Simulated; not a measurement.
An input:

```yaml
crystal:
  lattice:
    - [0.0, 1.7881324402, 1.7881324402]
    - [1.7881324402, 0.0, 1.7881324402]
    - [1.7881324402, 1.7881324402, 0.0]
  atoms:
    - { symbol: Cu, position: [0.0, 0.0, 0.0] }
hamiltonian:
  xc: r2scan
  pseudopotentials:
    kind: paw
    paw:
      Cu: "pseudopotentials/Cu.paw"
basis:
  ecutwfc: 250
  fft_grid_basis: typed
kpoints:
  mp_grid: { grid: [15, 15, 15], shift: [0, 0, 0] }
magnetization:
  spin_polarized: false
scf:
  occupations: { method: fermi_dirac, width: 0.1 }
  lower_state_search: "off"
output:
  stress: true
  write_density: true
  write_potential: true
  elf: true
  volumetric_format: npy
```

Terminal output

```
Warning: basis.ecutwfc = 250 eV is below the records' recommended 500 eV, and the density's cutoff is lower with it unless basis.ecutrho_ratio is high enough to keep the records' density cutoff: compare with a run at a higher cutoff
Engine: dft, aarch64-unknown-linux-gnu
Pseudopotentials: kind: paw
Pseudopotential: Cu, paw, valence charge 19, recommended cutoff 500 eV (meta_gga) 
Functional definition: r2SCAN
  parameter k0 = 0.174
  parameter k1 = 0.065
  parameter a1 = 4.9479
  exchange = r2scan_x(k0 = k0, k1 = k1, a1 = a1)
  correlation = r2scan_c
Crystal: 1 atoms, lattice volume = 11.435 Å³
Basis set: ecut = 250 eV, 113 PW (Γ), exchange–correlation on 60×60×60 points (64 copies of the dense FFT grid, shifted against one another)
Bands: 14, of which v1, the nominal top of the filled ones, is band 10 counted from 1 (9 counted from 0)
Symmetry: 48 space group operations
Space group: Fm-3m (ITA 225), of the structure as read, at distance tolerance 2.3e-5 Å
k-points: 120 of 3375
Non-local potential: Cu, projectors of the file, l = 0: 3, l = 1: 2, l = 2: 3, l = 3: 1
PAW form: soft (Blöchl's): semilocal exchange-correlation on the pseudo side does not see the compensation charge
PAW frozen core: Cu, regenerated for the run's functional (the file was generated under x = pbe(κ = 0.804, μ = 0.2195149727645171), c = pbe(β = 0.06672455060314922))
PAW one-centre angular grid: Cu, 590 points (default); XC on 160 Gauss nodes
Initial density: superposition of atomic densities (neutral atoms: chi_scale 0, normalization atom), corrected by the library's trained network
Initial wavefunctions: pseudopotential atomic-orbital guess
Functional: x = r2scan, c = r2scan; τ floored in thin density (d = 2e-4 eV/Å³)
SCF iter   1: F=-6628.559342 eV  HF=-6628.915812 eV  |F-HF|=3.56e-1  |Δ(HF+E_count)|=         —  Δρ=1.72e-2  dr2=1.23e-2  dr2_τ=2.63e-2  ethr=1.77e-3  ⟨swp⟩=3.8  Hψ=7920  notcnv=0
SCF iter   2: F=-6628.601121 eV  HF=-6628.847165 eV  |F-HF|=2.46e-1  |Δ(HF+E_count)|=   6.86e-2  Δρ=8.97e-2  dr2=5.36e-1  dr2_τ=1.55e-3  ethr=6.46e-5  ⟨swp⟩=2.0  Hψ=4784  notcnv=0  defer=16
SCF iter   3: F=-6628.545291 eV  HF=-6628.844850 eV  |F-HF|=3.00e-1  |Δ(HF+E_count)|=   2.32e-3  Δρ=5.64e-2  dr2=1.91e-1  dr2_τ=1.77e-3  ethr=6.46e-5  ⟨swp⟩=2.0  Hψ=4171  notcnv=0  defer=16
SCF iter   4: F=-6628.769256 eV  HF=-6628.769692 eV  |F-HF|=4.36e-4  |Δ(HF+E_count)|=   7.52e-2  Δρ=3.86e-3  dr2=8.03e-4  dr2_τ=9.34e-6  ethr=6.46e-5  ⟨swp⟩=2.0  Hψ=4783  notcnv=0  defer=16
SCF iter   5: F=-6628.769652 eV  HF=-6628.769654 eV  |F-HF|=1.61e-6  |Δ(HF+E_count)|=   3.85e-5  Δρ=4.45e-4  dr2=1.93e-5  dr2_τ=6.40e-8  ethr=4.22e-6  ⟨swp⟩=2.5  Hψ=2820  notcnv=0  defer=16
SCF iter   6: F=-6628.769658 eV  HF=-6628.769658 eV  |F-HF|=4.89e-7  |Δ(HF+E_count)|=   4.68e-6  Δρ=1.07e-4  dr2=8.58e-7  dr2_τ=4.30e-9  ethr=1.02e-7  ⟨swp⟩=2.1  Hψ=2225  notcnv=0  defer=16
SCF iter   7: F=-6628.769658 eV  HF=-6628.769658 eV  |F-HF|=3.43e-9  |Δ(HF+E_count)|=   7.94e-8  Δρ=1.07e-5  dr2=7.90e-9  dr2_τ=6.93e-11  ethr=5.26e-10  ⟨swp⟩=5.2  Hψ=8374  notcnv=0
SCF 1 converged in 7 iterations: F = -6628.769658 eV  dr2 = 7.90e-9
SCF converged after 7 iterations
Free energy (F): -6628.769658 eV
Harris-Foulkes:  -6628.769658 eV  (|F-HF|=3.43e-9)
Internal energy: -6628.759274 eV  (E = F + TS)
E sigma→0 (E₀):  -6628.764466 eV
Entropy (-TS):   -0.010384 eV (-10.384 meV/atom)
Fermi energy:    17.033255 eV
--- Per-component energies (eV) ---
  E_band       = -387.473841
  E_kinetic    = 304.098556
  E_local      = -4030.176098  (includes V_loc(G=0)·N_el)
  E_nonlocal   = 435.553997
  E_hartree    = 1793.184076
  E_xc         = -82.926086
  E_vxc        = -123.085253  (∫ρ·V_xc dr)
  E_paw        = -1716.019519  (= ΣΔE_a)
  E_vpaw       = -568.905064  (= ΣTr[D̂ρ^β])
  E_aug_tail   = -0.014958  (compensation charges beyond the density's cutoff)
  E_vtau       = 8.679332  (kinetic-family band-sum trace: ∫τ·v_τ [+ j·A + Jᵃ·Aᵃ] dr)
  E_ewald      = -3332.158135
  E_core_change = -0.301108  (= ΣΔE_core)
  E_smearing   = -0.010384  (= −TS)
  E_closure    = -0.000000  (closes the sum)
  Σ components = -6628.769658   (vs F -6628.769658, Δ=0.00e0)
--- Stress (GPa, compression-positive) ---
        1.691492       0.000000      -0.000000
        0.000000       1.691492       0.000000
        0.000000      -0.000000       1.691492
  P = ⅓ Tr σ = 1.6915 GPa (16.915 kbar)
--- Band table (eV; the first three rows and the last of 120) ---
  k-point 0: bands = ["-100.2412", "-55.9650", "-55.9650", "-55.9650", "7.2795", "13.3935", "13.3935", "13.3935", "14.1954", "14.1954", "40.8582", "44.0589", "44.0589", "44.0589"]
  k-point 1: bands = ["-100.2362", "-55.9662", "-55.9642", "-55.9642", "7.4506", "13.3640", "13.4260", "13.4260", "14.1862", "14.1862", "39.9217", "42.2752", "43.5571", "43.5571"]
  k-point 2: bands = ["-100.1808", "-55.9493", "-55.9493", "-55.9175", "7.9681", "13.3428", "13.5294", "13.5294", "14.2617", "14.2617", "36.7256", "41.6048", "42.7460", "42.7460"]
  k-point 119: bands = ["-100.1839", "-56.0274", "-56.0218", "-55.9531", "12.3033", "12.8343", "13.1234", "14.2915", "14.9770", "23.2468", "23.3979", "25.9994", "27.5753", "45.5216"]
```

Command:

```sh
dft run input.yaml --threads 2 --pin off --max-ram 5120MiB --backend cpu --events-out ev --progress --plain --runs-dir out
```

On 2 threads of Arm Neoverse V2 (shared host) this took about 1 s of wall time and 1.8 s of CPU time, with 0.27 GiB at the peak.
